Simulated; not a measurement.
## Relaxing VAuSe₃

Method: DFT PBE, scalar-relativistic, plane waves, PAW. Cutoff 420 eV, Γ-centred k mesh, Gaussian smearing, collinear spin, first started from parallel moments.

The start puts VAuSe₃ on the cubic perovskite structure type (Pm-3m, No. 221), with V in place of Sr, Au in place of Ti, Se in place of O, at a guessed volume.

```
CELL_PARAMETERS angstrom
4.70233 0.00000 0.00000
0.00000 4.70233 0.00000
0.00000 0.00000 4.70233
ATOMIC_POSITIONS crystal
V 0.00000 0.00000 0.00000
Se 0.00000 0.50000 0.50000
Se 0.50000 0.00000 0.50000
Se 0.50000 0.50000 0.00000
Au 0.50000 0.50000 0.50000
```

Cell and atoms relax at zero pressure; the relaxation can't lower the symmetry of the start. After a coarse first stage the cell is made exact in the group found at 0.06 Å.

Energies over the elements count from the elements' standard structures at the same level, with no empirical corrections.

What does it relax into?

It keeps Pm-3m (No. 221). The result still has the cubic perovskite structure. Conventional cell: a = 5.054 Å. V is coordinated by 12 Se at 3.57 Å; Se has 2 Au at 2.53 Å; Au is coordinated by 6 Se at 2.53 Å.

```cif
data_structure
_symmetry_space_group_name_H-M 'Pm-3m'
_symmetry_Int_Tables_number 221
_cell_length_a 5.0542
_cell_length_b 5.0542
_cell_length_c 5.0542
_cell_angle_alpha 90.000
_cell_angle_beta 90.000
_cell_angle_gamma 90.000
_cell_volume 129.11
loop_
_atom_site_label
_atom_site_type_symbol
_atom_site_symmetry_multiplicity
_atom_site_Wyckoff_symbol
_atom_site_fract_x
_atom_site_fract_y
_atom_site_fract_z
_atom_site_occupancy
V1 V 1 a 0.00000 0.00000 0.00000 1
Se1 Se 3 c 0.00000 0.50000 0.50000 1
Au1 Au 1 b 0.50000 0.50000 0.50000 1
```

What are its volume, energy, gap and moment?

The volume per atom is 25.82 Å³. The density is 6.24 g/cm³ and the energy over the elements is 0.75 eV/atom. The gap on the 8×8×8 mesh is 0 eV (a metal) and the net moment per atom is 0.41 μB. The largest site moment is 3.21 μB.

The final run used a 8×8×8 mesh on its 5-atom cell and 0.10 eV smearing. For metals, differences of a few meV/atom aren't resolved. Spin–orbit coupling is left out. A structure relaxed within its symmetry needn't be a true minimum.

Cost: 3 runs of about 3.3 core-minutes in all, on Arm Neoverse V1 (shared hosts).